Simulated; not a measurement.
Two states of In$_{2}$Co$_{2}$O$_{5}$F

```xyz
10
Lattice="3.1636 0.0260 -0.0617 -1.5592 2.8429 0.0090 -0.2259 -0.0925 12.3687" Properties=species:S:1:pos:R:3 pbc="T T T"
In   -0.2131   -0.0502   12.3613
In   -0.1062    0.0866    6.1294
Co    1.5245    0.9408    3.1000
Co   -0.0856    1.8261    9.2347
O     1.6004    1.1626    0.9463
O    -0.2416    1.9820    7.2718
F     1.6472    1.0266    5.0217
O     0.0506    1.9793   11.4434
O    -0.0362    0.1342    3.1402
O    -0.1922   -0.0175    9.1824
```

The numbers come from plane-wave PAW DFT: PBE, with U_eff = 5.3 eV on Co d (all-electron-ortho-atomic projectors), 420 eV, 6×6×2 (shifted by 0.5, 0.5, 0 steps) k points, fermi-dirac occupations (width 0.1 eV). Nothing was relaxed.

State A: Co3 up, Co4 up (collinear spin). State B: Co3 up, Co4 down (collinear spin).

Problem. Compare the two self-consistent states.

Solution. State A is lower by 4.7 meV an atom at zero smearing; in free energy at this smearing B lies +3.7 meV an atom from A. So small a gap isn't resolved on this mesh where a state is a metal.

```json
{"state": "A", "free energy (meV/atom)": "0.0", "largest moment in a small sphere (μB)": "2.30", "net moment (μB/cell)": "5.21", "gap on mesh (eV)": "metal", "pressure (GPa)": "32.6", "largest force (eV/Å)": "8.07"}
{"state": "B", "free energy (meV/atom)": "3.7", "largest moment in a small sphere (μB)": "2.50", "net moment (μB/cell)": "0.74", "gap on mesh (eV)": "metal", "pressure (GPa)": "33.1", "largest force (eV/Å)": "7.99"}
```

Origin: a cell with a point defect, so it need not be a known compound. Caveats: another magnetic order, which this cell may not hold, can open a gap; the k mesh is coarse if the cell is a metal; atoms or cell far from equilibrium.

Timing: of two timed runs behind this (inputs of 10 atoms), the shorter took 69 s of wall time and the longer 70 s, on 2 threads (processor not recorded). The program was a development build.
